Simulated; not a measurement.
# Two states of TiO

```yaml
crystal:
  lattice:
    - [2.24934, 2.24934, 0.00000]
    - [-2.24934, 2.24934, 0.00000]
    - [0.00000, 0.00000, 4.49868]
  atoms:
    - { symbol: Ti, position: [0.00000, 0.00000, 0.00000] }
    - { symbol: Ti, position: [0.50000, 0.50000, 0.50000] }
    - { symbol: O, position: [0.00000, 0.00000, 0.50000] }
    - { symbol: O, position: [0.50000, 0.50000, 0.00000] }
```

Method: PBE, with U_eff = 3.54 eV on Ti d (all-electron-ortho-atomic projectors); PAW, plane waves to 420 eV, 6×6×4 Γ-centred mesh, fermi-dirac occupations (width 0.0274 eV), atoms fixed.

State A: Ti1 up, Ti2 up (collinear spin). State B: Ti1 up, Ti2 down (collinear spin).

Compare the two self-consistent states.

State B is lower by 83.1 meV an atom at zero smearing.

| state | free energy (meV/atom) | largest moment in a small sphere (μB) | net moment (μB/cell) | gap on mesh (eV) | pressure (GPa) | largest force (eV/Å) |
| --- | --- | --- | --- | --- | --- | --- |
| A | 83.1 | 1.42 | 4.00 | 0.24 | 4.9 | 0.00 |
| B | 0.0 | 1.35 | 0.00 | 1.04 | 1.2 | 0.00 |

Origin: a known structure type with other elements, at an estimated volume, so it need not be a known compound.

Time and hardware: of two timed runs behind this (inputs of 4 atoms), the shorter took 2.5 min of wall time and the longer 3.3 min, on one thread (processor not recorded). The program was a development build.
